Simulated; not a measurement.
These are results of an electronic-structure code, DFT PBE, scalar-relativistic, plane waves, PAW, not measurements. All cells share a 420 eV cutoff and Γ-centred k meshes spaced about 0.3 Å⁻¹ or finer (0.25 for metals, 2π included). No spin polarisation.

Temperature and zero-point effects are left out.

Compare these two cells of PtICl, each relaxed at this level.

A. Space group P2/m (No. 10), monoclinic, a = 7.064 Å, b = 3.649 Å, c = 9.217 Å, β = 93.6°. Pt on its first site is surrounded by 4 I at 2.60 Å; Pt on its second site has 4 Cl at 2.36 Å; I has 2 Pt at 2.60 Å; Cl is surrounded by 2 Pt at 2.36 Å.

B. Space group Amm2 (No. 38), orthorhombic, a = 4.912 Å, b = 3.679 Å, c = 13.989 Å. Around Pt lie 2 Cl at 2.40 Å and 2 I at 2.56 Å; I is surrounded by 2 Pt at 2.56 Å; Cl has 2 Pt at 2.40 Å.

Problem. Which is lower in energy, and by how much?

Solution. B is lower, by 4 meV/atom. A has space group P2/m (No. 10), 39.5 Å³/atom and a gap of 0.50 eV on its mesh; B has space group Amm2 (No. 38), 42.1 Å³/atom and a gap of 0.70 eV. Both come from trial cells of a structure search.

No dispersion correction is applied, so the spacing and binding between layers, chains or molecules are poorly described (P2/m, Amm2), and this can change margins and order among such cells. These runs have no spin–orbit coupling, which can matter for I and Pt. Kohn–Sham gaps at this level usually fall short of measured ones. The missing spin–orbit coupling can work the other way here. Cells relaxed within their symmetry can be saddle points.

Time and hardware: of two of the runs behind this (PBE cell relaxation; inputs of 3 to 6 atoms), the shorter took 2.7 min of wall time and the longer 3.5 min, on one thread of Intel Xeon at 2.7 GHz. Launch command: `dft run input.yaml --threads 1 --pin off --max-ram 2560MiB --backend cpu --events-out ev --progress --plain --runs-dir out`. The hosts were shared, so the times are rough. The program was a development build.
